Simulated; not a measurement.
# Na2Te (fluorite type): a single-point run

The task is a single-point run on Na2Te (fluorite type). The structure is shown as the input types it.

Program: an electronic-structure code. Level of theory: DFT, PBE, PAW with the program's default frozen-core files, scalar-relativistic (as first typed). These are calculated values, not measurements.

## 1. The starting structure

The structure is cubic, space group Fm-3m (No. 225). The conventional cell has a = 7.329 Å, b = 7.329 Å, c = 7.329 Å, α = 90.00°, β = 90.00°, γ = 90.00°. Around Te (site symmetry m-3m) lie 8 Na at 3.17 Å. Na (site symmetry -43m) is surrounded by 4 Te at 3.17 Å.

Coordinates:

```xyz
3
Lattice="0.0000 3.6644 3.6644 3.6644 0.0000 3.6644 3.6644 3.6644 0.0000" Properties=species:S:1:pos:R:3 pbc="T T T"
Te    0.0000    0.0000    0.0000
Na    1.8322    1.8322    1.8322
Na    5.4966    5.4966    5.4966
```

## 2. Input and run

Input file input.yaml:

```yaml
crystal:
  lattice:
    - [0.0, 3.6643930974, 3.6643930974]
    - [3.6643930974, 0.0, 3.6643930974]
    - [3.6643930974, 3.6643930974, 0.0]
  atoms:
    - { symbol: Te, position: [0.0, 0.0, 0.0] }
    - { symbol: Na, position: [0.25, 0.25, 0.25] }
    - { symbol: Na, position: [0.75, 0.75, 0.75] }
kpoints:
  mp_grid: { grid: [9, 9, 9] }
  band_path:
    path:
      - [0.0, 0.0, 0.0]
      - [0.5, 0.0, 0.5]
      - [0.625, 0.25, 0.625]
      - [0.375, 0.375, 0.75]
      - [0.0, 0.0, 0.0]
      - [0.5, 0.5, 0.5]
      - [0.5, 0.25, 0.75]
      - [0.5, 0.0, 0.5]
    npoints: 14
scf:
  occupations: { method: fixed }
  max_iter: 80
hamiltonian:
  xc: pbe
  pseudopotentials: { kind: paw }
output:
  forces: true
  stress: true
  eigenvalues: true
  efg: { contact_densities: true }
  populations: true
```

The run is started by

```console
dft run input.yaml --threads 1 --pin off --max-ram 3072MiB --backend cpu --events-out ev --progress --plain --runs-dir out
```

What happens when this is run?

The program finished normally, with warnings (gradients without spin orbit). That alone doesn't make the input a sound one.

Fixed occupations are right only where a gap separates filled from empty bands at every k-point. This system has one (2.03 eV on the mesh), so they are sound here.

The occupations need no remedy; a run with other occupations serves as a check.

Timing: of two timed runs behind this (inputs of 3 atoms), the shorter took 9 s of wall time and the longer 24 s, on one thread of Arm Neoverse V1. The hosts were shared, so the times are rough. The program was a development build.
